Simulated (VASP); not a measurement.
**ScAlN2 in VASP: a PBEsol single point**

Aim: gap, levels, forces and stress of an ordered 4-atom cell of ScAlN2 on the wurtzite lattice, strained and with displaced atoms at fixed geometry. Runs: PBEsol. The results are then set beside those of the unnamed code for the same cell. This is a trial cell built on a prototype, not taken from a measured structure, and it needn't be the compound's ground state.

The runs shown are made with VASP 6.6.1. PAW datasets, plane waves. Spin-unpolarised throughout. Whether this structure exists isn't addressed.

### 1 The system as given

The symmetry is P1 (No. 1, triclinic); a = 3.343 Å, b = 3.370 Å, c = 5.169 Å, α = 90.5°, β = 91.0°, γ = 118.1° in the conventional setting, 12.84 Å³ an atom. Around Al lie 4 N at 1.87–2.07 Å; around Sc lie 4 N at 2.02–2.17 Å; around N lie 1 Al at 1.87 Å and 3 Sc at 2.02–2.12 Å; around N lie 3 Al at 1.98–2.07 Å and 1 Sc at 2.17 Å.

Structure file:

```xyz
4
Lattice="3.3690 0.0638 0.0147 -1.6292 2.9186 0.0298 0.0228 0.0667 5.1688" Properties=species:S:1:pos:R:3 pbc="T T T"
Al    0.0796    2.0586    5.1857
Sc    1.7746    1.0787    2.5138
N     0.0847    1.9845    1.8856
N     1.7304    1.0921    4.6807
```

### 2 PBEsol

Input file INCAR:

```
ENCUT = 520.000000
SIGMA = 0.020000
EDIFF = 1.00e-07
GGA = PS
PREC = Accurate
IBRION = -1
ISIF = 2
ISMEAR = -1
NBANDS = 20
NELM = 120
NSW = 0
LASPH = .TRUE.
LCHARG = .FALSE.
LWAVE = .FALSE.
LREAL = .FALSE.
```

Input file KPOINTS:

```
KPOINTS created by Atomic Simulation Environment
0
Gamma
8 8 4
0 0 0
```

Input file POSCAR:

```
Al Sc N
 1.0000000000000000
     3.3690000000000002    0.0638000000000000    0.0147000000000000
    -1.6292000000000000    2.9186000000000001    0.0298000000000000
     0.0228000000000000    0.0667000000000000    5.1688000000000001
 Al  Sc  N
   1   1   2
Cartesian
  0.0796312200000001  2.0585508200000002  5.1856914299999994
  1.7746309199999999  1.0787116600000000  2.5138025399999999
  0.0846924600000000  1.9844869400000000  1.8856164899999999
  1.7303694799999998  1.0920922499999999  4.6806757599999997
```

The run uses the recommended PBE PAW datasets (24 valence electrons a neutral cell).

Launch:

```sh
mpirun -np 1 vasp_std
```

Standard output, without the iteration lines:

```text
POSCAR found type information on POSCAR AlScN
 POSCAR found :  3 types and       4 ions
 -----------------------------------------------------------------------------
|                                                                             |
|                                                                             |
|     You enforced a specific xc type in the INCAR file but a different       |
|     I HOPE YOU KNOW WHAT YOU ARE DOING!                                     |
|                                                                             |
 -----------------------------------------------------------------------------

 LDA part: xc-table for (Slater+PW92), standard interpolation
 POSCAR, INCAR and KPOINTS ok, starting setup
 FFT: planning ... GRIDC
 FFT: planning ... GRID_SOFT
 FFT: planning ... GRID
 WAVECAR not read
 entering main loop
```

OSZICAR:

```text
N       E                     dE             d eps       ncg     rms          rms(c)
DAV:   1     0.246366790595E+03    0.24637E+03   -0.12026E+04  5304   0.121E+03
DAV:   2    -0.118055505254E+02   -0.25817E+03   -0.25004E+03  5456   0.377E+02
DAV:   3    -0.400959088364E+02   -0.28290E+02   -0.27594E+02  7688   0.119E+02
DAV:   4    -0.410436346999E+02   -0.94773E+00   -0.94516E+00  7980   0.235E+01
DAV:   5    -0.410558751387E+02   -0.12240E-01   -0.12237E-01  6648   0.233E+00    0.181E+01
DAV:   6    -0.340031688223E+02    0.70527E+01   -0.32884E+01  8600   0.466E+01    0.720E+00
DAV:   7    -0.339203244942E+02    0.82844E-01   -0.16582E+00  7888   0.117E+01    0.502E+00
DAV:   8    -0.338579640675E+02    0.62360E-01   -0.28627E-01  8424   0.584E+00    0.876E-01
DAV:   9    -0.338512299983E+02    0.67341E-02   -0.15142E-02  8412   0.154E+00    0.512E-01
DAV:  10    -0.338501132231E+02    0.11168E-02   -0.14552E-02  8456   0.119E+00    0.178E-01
DAV:  11    -0.338499236428E+02    0.18958E-03   -0.15043E-03  7348   0.288E-01    0.558E-02
DAV:  12    -0.338499270074E+02   -0.33646E-05   -0.12145E-04  8456   0.113E-01    0.150E-02
DAV:  13    -0.338499270229E+02   -0.15435E-07   -0.12886E-05  8440   0.354E-02    0.800E-03
DAV:  14    -0.338499270109E+02    0.11983E-07   -0.13792E-06  6416   0.103E-02    0.549E-03
DAV:  15    -0.338499267441E+02    0.26675E-06   -0.82389E-07  7020   0.634E-03    0.185E-03
DAV:  16    -0.338499267217E+02    0.22427E-07   -0.97748E-08  3144   0.331E-03
   1 F= -.33849927E+02 E0= -.33849927E+02  d E =-.634953E-14
```

Parts of OUTCAR:

```text
k-points           NKPTS =    132   k-points in BZ     NKDIM =    132   number of bands    NBANDS=     20

   NELECT =      24.0000    total number of electrons

   dimension x,y,z NGX =    28 NGY =   28 NGZ =   40
   dimension x,y,z NGXF=    56 NGYF=   56 NGZF=   80

  energy-cutoff  :      520.00
  volume of cell :       51.35
      direct lattice vectors                 reciprocal lattice vectors
     3.369000000  0.063800000  0.014700000     0.293733134  0.164000445 -0.003412000
    -1.629200000  2.918600000  0.029800000    -0.006402699  0.339100350 -0.004347626
     0.022800000  0.066700000  5.168800000    -0.000798459 -0.002421451  0.193503273

 k-points in reciprocal lattice and weights: KPOINTS created by Atomic Simulation Env
   0.00000000  0.00000000  0.00000000       0.004
   0.12500000 -0.00000000  0.00000000       0.008
   0.25000000 -0.00000000  0.00000000       0.008
   0.37500000 -0.00000000  0.00000000       0.008
   0.50000000 -0.00000000  0.00000000       0.004
  -0.00000000  0.12500000  0.00000000       0.008
   0.12500000  0.12500000  0.00000000       0.008
   0.25000000  0.12500000 -0.00000000       0.008
[... 124 more k-points ...]

 E-fermi :   4.3489

 k-point     1 :       0.0000    0.0000    0.0000
  band No.  band energies     occupation
      1     -42.9723      2.00000
      2     -21.8262      2.00000
      3     -21.6516      2.00000
      4     -21.6476      2.00000
      5      -9.7043      2.00000
      6      -7.9407      2.00000
      7       0.0097      2.00000
      8       2.2380      2.00000
      9       2.3897      2.00000
     10       3.1280      2.00000
     11       3.2618      2.00000
     12       3.5551      2.00000
     13       6.6651      0.00000
     14       8.5021      0.00000
     15       8.6940      0.00000
     16      10.1907      0.00000
     17      11.1607      0.00000
     18      11.8779      0.00000
     19      12.0144      0.00000
     20      13.4241      0.00000

 k-point     2 :       0.1250   -0.0000    0.0000
  band No.  band energies     occupation
      1     -42.9675      2.00000
      2     -21.8214      2.00000
      3     -21.7015      2.00000
      4     -21.6610      2.00000
      5      -9.5589      2.00000
      6      -7.8824      2.00000
      7       0.1638      2.00000
      8       2.0093      2.00000
      9       2.4014      2.00000
     10       2.5060      2.00000
     11       3.1317      2.00000
     12       3.5769      2.00000
     13       7.5176      0.00000
     14       8.2145      0.00000
     15       8.6342      0.00000
     16       9.9621      0.00000
     17      11.3414      0.00000
     18      11.8380      0.00000
     19      12.0284      0.00000
     20      12.9259      0.00000

 k-point     3 :       0.2500   -0.0000    0.0000
  band No.  band energies     occupation
      1     -42.9558      2.00000
      2     -21.8522      2.00000
      3     -21.7853      2.00000
      4     -21.6847      2.00000
      5      -9.1743      2.00000
      6      -7.7636      2.00000
      7       0.4868      2.00000
      8       0.9680      2.00000
      9       1.9363      2.00000
     10       2.5476      2.00000
     11       3.0982      2.00000
     12       3.5760      2.00000
     13       7.6332      0.00000
     14       8.5678      0.00000
     15       8.8258      0.00000
     16       9.5449      0.00000
     17      10.8245      0.00000
     18      11.5922      0.00000
     19      11.9580      0.00000
     20      13.6076      0.00000

 k-point     4 :       0.3750   -0.0000    0.0000
  band No.  band energies     occupation
      1     -42.9440      2.00000
      2     -21.9704      2.00000
      3     -21.7779      2.00000
      4     -21.7079      2.00000
      5      -8.7095      2.00000
      6      -7.7018      2.00000
      7      -0.2519      2.00000
      8       1.0261      2.00000
      9       1.8583      2.00000
     10       2.4452      2.00000
     11       3.2739      2.00000
     12       3.5520      2.00000
     13       7.2679      0.00000
     14       8.7481      0.00000
     15       8.8790      0.00000
     16       9.3107      0.00000
     17      10.3352      0.00000
     18      10.9953      0.00000
     19      12.0623      0.00000
     20      13.9411      0.00000

 k-point     5 :       0.5000   -0.0000    0.0000
  band No.  band energies     occupation
      1     -42.9391      2.00000
      2     -22.0213      2.00000
      3     -21.7720      2.00000
      4     -21.7173      2.00000
      5      -8.4663      2.00000
      6      -7.7171      2.00000
      7      -0.6609      2.00000
      8       1.1644      2.00000
      9       1.8813      2.00000
     10       2.3808      2.00000
     11       3.3703      2.00000
     12       3.5727      2.00000
     13       7.2528      0.00000
     14       8.3659      0.00000
     15       9.0701      0.00000
     16       9.2004      0.00000
     17      10.1992      0.00000
     18      10.5423      0.00000
     19      12.2286      0.00000
     20      14.0187      0.00000

 k-point     6 :      -0.0000    0.1250    0.0000
  band No.  band energies     occupation
      1     -42.9674      2.00000
      2     -21.8216      2.00000
      3     -21.7018      2.00000
      4     -21.6585      2.00000
      5      -9.5575      2.00000
      6      -7.8884      2.00000
      7       0.1621      2.00000
      8       2.0102      2.00000
      9       2.3730      2.00000
     10       2.4602      2.00000
     11       3.1645      2.00000
     12       3.5756      2.00000
     13       7.4933      0.00000
     14       8.3551      0.00000
     15       8.5490      0.00000
     16       9.9633      0.00000
     17      11.4068      0.00000
     18      11.8567      0.00000
     19      12.0278      0.00000
     20      13.0150      0.00000

[... the tables of k-points 7 to 132 left out ...]

  Total       -1.8359451     -3.2576338     -1.1971906     -1.0058503     -0.8775266     -0.4352503
  in kB      -57.2817292   -101.6386060    -37.3525042    -31.3826643    -27.3789462    -13.5798668
  external PRESSURE =     -65.4242798 kB  Pullay stress =       0.0000000 kB

 POSITION                                       TOTAL-FORCE (eV/Angst)
 -----------------------------------------------------------------------------------
      0.07963      2.05855      5.18569        -0.077546     -0.060972     -0.318521
      1.77463      1.07871      2.51380        -0.041252     -0.694881     -0.086114
      0.08469      1.98449      1.88562        -0.149316      0.649487      0.457618
      1.73037      1.09209      4.68068         0.268113      0.106366     -0.052983
 -----------------------------------------------------------------------------------
    total drift:                                0.000060      0.000072     -0.000407

  FREE ENERGIE OF THE ION-ELECTRON SYSTEM (eV)
  ---------------------------------------------------
  free  energy   TOTEN  =       -33.8499267217 eV

  energy  without entropy=      -33.8499267217  energy(sigma->0) =      -33.84992672
```

Hardware: 1 MPI rank of Intel Xeon Platinum 8488C, shared host.

The PBEsol gap is 2.89 eV and indirect ((0.50, 0.25, 0.50) to Γ) among the points of the k mesh, with 3.11 eV as the least direct one. The pressure is -6.54 GPa, and the largest force is 0.808 eV/Å, on atom 3 (N).

### 3 What came out

| level | gap (eV) | pressure (GPa) | largest force (eV/Å) | unnamed code: gap (eV) | unnamed code: pressure (GPa) | unnamed code: force (eV/Å) |
| --- | --- | --- | --- | --- | --- | --- |
| PBEsol | 2.89* | -6.54 | 0.808 | 2.89 | -6.91 | 0.819 |

A star marks a gap among the mesh's points alone.

Forces up to 0.81 eV/Å (PBEsol) show atoms off their equilibrium places at that level. Datasets and cutoffs are each program's own.

Run time: the PBEsol single point behind this (4 atoms in its input) took 2.6 min of wall time on one MPI rank of Intel Xeon Platinum 8488C. The machine was shared, so the time is rough.
